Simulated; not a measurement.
Input

```yaml
crystal:
  lattice:
    - [5.2247368194, 0.0, 0.0]
    - [-2.6123684097, 4.5247548137, 0.0]
    - [0.0, 0.0, 3.1510589993]
  atoms:
    - { symbol: Cd, position: [1.0, 0.0, 0.0] }
    - { symbol: Cd, position: [0.3333333333, 0.6666666667, 0.5] }
    - { symbol: Cd, position: [0.6666666667, 0.3333333333, 0.5] }
hamiltonian:
  xc: revpbe
  pseudopotentials:
    kind: paw
    paw:
      Cd: "pseudopotentials/Cd.paw"
basis:
  ecutwfc: 420
  fft_grid_basis: typed
kpoints:
  mp_grid: { grid: [9, 9, 13], shift: [0, 0, 0] }
magnetization:
  spin_polarized: false
scf:
  occupations: { method: fermi_dirac, width: 0.1 }
output:
  write_density: true
  write_potential: true
  elf: true
  volumetric_format: npy
```

Terminal output

```
Engine: dft, aarch64-unknown-linux-gnu
Pseudopotentials: kind: paw
Pseudopotential: Cd, paw, valence charge 20, recommended cutoff 420 eV (normal) 
Functional definition: revPBE
  parameter kappa = 1.245
  parameter beta = 0.06672455060314922
  exchange = pbe_x(kappa = kappa, mu = beta*pi^2/3)
  correlation = pbe_c(beta = beta)
Crystal: 3 atoms, lattice volume = 74.493 Å³
Basis set: ecut = 420 eV, 1433 PW (Γ)
Bands: 36, of which v1, the nominal top of the filled ones, is band 30 counted from 1 (29 counted from 0)
Symmetry: 24 space group operations
Space group: P6/mmm (ITA 191), of the structure as read, at distance tolerance 4.2e-5 Å
k-points: 84 of 1053
Non-local potential: Cd, projectors of the file, l = 0: 3, l = 1: 2, l = 2: 2, l = 3: 1
PAW form: soft (Blöchl's): semilocal exchange-correlation on the pseudo side does not see the compensation charge
PAW frozen core: Cd, regenerated for the run's functional, and the local potential with it (the file was generated under x = pbe(κ = 0.804, μ = 0.2195149727645171), c = pbe(β = 0.06672455060314922))
PAW one-centre angular grid: Cd, 590 points (default); XC on 64 Gauss nodes
Initial density: superposition of atomic densities (neutral atoms: chi_scale 0, normalization atom), corrected by the library's trained network
Initial wavefunctions: pseudopotential atomic-orbital guess
Functional: x = revpbe(κ = 1.245, μ = 0.2195149727645171), c = pbe(β = 0.06672455060314922)
SCF iter   1: F=—  HF=-24780.806768 eV  |F-HF|=—  |Δ(HF+E_count)|=         —  Δρ=3.08e-3  dr2=6.28e-3  ethr=1.77e-3  ⟨swp⟩=5.9  Hψ=10926  notcnv=0  defer=6
SCF iter   2: F=—  HF=-24780.805848 eV  |F-HF|=—  |Δ(HF+E_count)|=   9.19e-4  Δρ=1.12e-3  dr2=9.99e-4  ethr=1.05e-5  ⟨swp⟩=2.2  Hψ=5093  notcnv=0  defer=5
SCF iter   3: F=—  HF=-24780.805775 eV  |F-HF|=—  |Δ(HF+E_count)|=   7.33e-5  Δρ=4.41e-4  dr2=1.55e-4  ethr=1.66e-6  ⟨swp⟩=2.1  Hψ=4438  notcnv=0  defer=5
SCF iter   4: F=—  HF=-24780.805810 eV  |F-HF|=—  |Δ(HF+E_count)|=   3.55e-5  Δρ=9.78e-5  dr2=1.26e-5  ethr=2.58e-7  ⟨swp⟩=2.7  Hψ=4494  notcnv=0  defer=5
SCF iter   5: F=—  HF=-24780.805822 eV  |F-HF|=—  |Δ(HF+E_count)|=   1.15e-5  Δρ=2.07e-5  dr2=4.80e-7  ethr=2.10e-8  ⟨swp⟩=2.0  Hψ=3256  notcnv=0  defer=5
SCF iter   6: F=-24780.805822 eV  HF=-24780.805822 eV  |F-HF|=1.30e-8  |Δ(HF+E_count)|=   2.51e-8  Δρ=6.79e-6  dr2=3.51e-8  ethr=1.67e-10  ⟨swp⟩=5.0  Hψ=8713  notcnv=0
SCF 1 converged in 6 iterations: F = -24780.805822 eV  dr2 = 3.51e-8
SCF converged after 6 iterations
Free energy (F): -24780.805822 eV
Harris-Foulkes:  -24780.805822 eV  (|F-HF|=1.30e-8)
Internal energy: -24780.768243 eV  (E = F + TS)
E sigma→0 (E₀):  -24780.787032 eV
Entropy (-TS):   -0.037578 eV (-12.526 meV/atom)
Fermi energy:    12.319030 eV
--- Per-component energies (eV) ---
  E_band       = -1308.457498
  E_kinetic    = 1513.097786
  E_local      = -9469.885315  (includes V_loc(G=0)·N_el)
  E_nonlocal   = 94.333054
  E_hartree    = 4417.468816
  E_xc         = -530.475232
  E_vxc        = -664.150921  (∫ρ·V_xc dr)
  E_paw        = -12264.959749  (= ΣΔE_a)
  E_vpaw       = -1616.789373  (= ΣTr[D̂ρ^β])
  E_aug_tail   = 0.000040  (compensation charges beyond the density's cutoff)
  E_ewald      = -8540.106202
  E_core_change = -0.241441  (= ΣΔE_core)
  E_smearing   = -0.037578  (= −TS)
  E_closure    = 0.000000  (closes the sum)
  Σ components = -24780.805822   (vs F -24780.805822, Δ=0.00e0)
--- Band table (eV; the first three rows and the last of 84) ---
  k-point 0: bands = ["-90.5330", "-90.5305", "-90.4901", "-51.5954", "-51.5954", "-51.5770", "-51.5751", "-51.5751", "-51.5736", "-51.5454", "-51.5454", "-51.5365", "2.8931", "3.3129", "3.3344", "3.4233", "3.4233", "3.5803", "3.5803", "3.5813", "3.5813", "3.6860", "3.6860", "3.7169", "3.7169", "4.0615", "4.0615", "4.4162", "12.3855", "12.5913", "13.2268", "13.2268", "13.2771", "13.2771", "19.7478", "23.5801"]
  k-point 1: bands = ["-90.5330", "-90.5305", "-90.4900", "-51.5953", "-51.5953", "-51.5779", "-51.5751", "-51.5751", "-51.5745", "-51.5454", "-51.5454", "-51.5374", "2.9313", "3.3517", "3.3832", "3.4229", "3.4229", "3.5186", "3.5186", "3.5401", "3.5401", "3.7325", "3.7325", "3.7330", "3.7330", "4.0502", "4.0502", "4.5160", "12.4500", "12.6614", "13.3270", "13.3270", "13.3910", "13.3910", "18.6744", "24.7814"]
  k-point 2: bands = ["-90.5329", "-90.5304", "-90.4899", "-51.5951", "-51.5951", "-51.5806", "-51.5771", "-51.5748", "-51.5748", "-51.5452", "-51.5452", "-51.5401", "3.0357", "3.3818", "3.3818", "3.4539", "3.4545", "3.4545", "3.4547", "3.4547", "3.5201", "3.7468", "3.7468", "3.7929", "3.7929", "4.0256", "4.0256", "4.8256", "12.6457", "12.8771", "13.6191", "13.6191", "13.7262", "13.7262", "16.8091", "24.2145"]
  k-point 83: bands = ["-90.5310", "-90.5310", "-90.4893", "-51.5962", "-51.5918", "-51.5918", "-51.5838", "-51.5838", "-51.5717", "-51.5527", "-51.5446", "-51.5446", "3.0441", "3.1424", "3.3233", "3.3233", "3.3677", "3.3677", "3.4376", "3.4376", "3.7099", "3.7133", "3.7133", "4.0715", "4.0970", "4.1576", "4.1576", "10.8341", "11.0170", "11.0170", "12.4513", "12.4677", "12.4677", "18.3498", "19.0332", "19.0332"]
```

The run behind this (3 atoms in its input) took 5.4 s of wall time on 2 threads (processor not recorded). The program was a development build.
